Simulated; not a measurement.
Anatase SnO2, relaxed with r2SCAN. Space group I4_1/amd (No. 141), tetragonal; a = 3.999 Å, c = 10.203 Å in the conventional setting, 13.60 Å³ an atom. Around Sn lie 6 O at 2.05–2.08 Å; around O lie 3 Sn at 2.05–2.08 Å.

3 runs of the program on this cell differ in the functional (and in the settings that go with it). Levels are in eV from each run's valence top; v1 is the last filled band, c1 the first empty one.

Run A, mean stress -1.3 GPa (compression positive):

| point | v5 | v3 | v1 | c1 | c2 | c3 |
| --- | --- | --- | --- | --- | --- | --- |
| Γ | -0.89 | -0.63 | -0.47 | 3.39 | 7.60 | 11.25 |
| X | -0.72 | -0.66 | -0.04 | 9.59 | 9.59 | 9.60 |
| P | -1.07 | -0.48 | 0.00 | 9.47 | 9.47 | 9.98 |

Run B, mean stress -5.2 GPa (compression positive):

| point | v5 | v3 | v1 | c1 | c2 | c3 |
| --- | --- | --- | --- | --- | --- | --- |
| Γ | -0.86 | -0.63 | -0.50 | 4.54 | 8.90 | 12.32 |
| X | -0.70 | -0.64 | -0.04 | 10.85 | 10.85 | 10.90 |
| P | -1.07 | -0.46 | 0.00 | 10.75 | 10.75 | 11.28 |

Run C, mean stress -3.1 GPa (compression positive):

| point | v5 | v3 | v1 | c1 | c2 | c3 |
| --- | --- | --- | --- | --- | --- | --- |
| Γ | -1.09 | -0.68 | -0.40 | 1.54 | 5.41 | 9.04 |
| X | -0.93 | -0.83 | -0.05 | 7.18 | 7.18 | 7.50 |
| P | -1.24 | -0.73 | -0.01 | 7.12 | 7.12 | 7.85 |

**Question.** Match the runs to LDA, HSE06, r2SCAN0.

**Answer.** A is HSE06, B is r2SCAN0, C is LDA. In order of the gap: LDA 1.54, HSE06 3.39, r2SCAN0 4.54 eV.

All values are calculated for a non-magnetic cell, which may be hypothetical.

Spin-orbit coupling is left out, which matters wherever the heavy atoms make up the band edges.

The stress of a hybrid is loosely converged in these runs.

Time and hardware: 6 timed runs behind this (inputs of 6 atoms) took 5.1 s to 3 min of wall time each (median 30 s), on 2 threads of AMD EPYC 7R13 (Zen 3), plus one NVIDIA H100 GPU for 2 of the runs. Among them: LDA single point, 5.1 s on 2 threads; r2SCAN relaxation, 31 s on 2 threads; HSE06 single point, 69 s on one NVIDIA H100 GPU, with 2 threads; r2SCAN0 single point, 3 min on one NVIDIA H100 GPU, with 2 threads. This isn't a like-for-like benchmark. The hosts were shared, and the program was a development build.
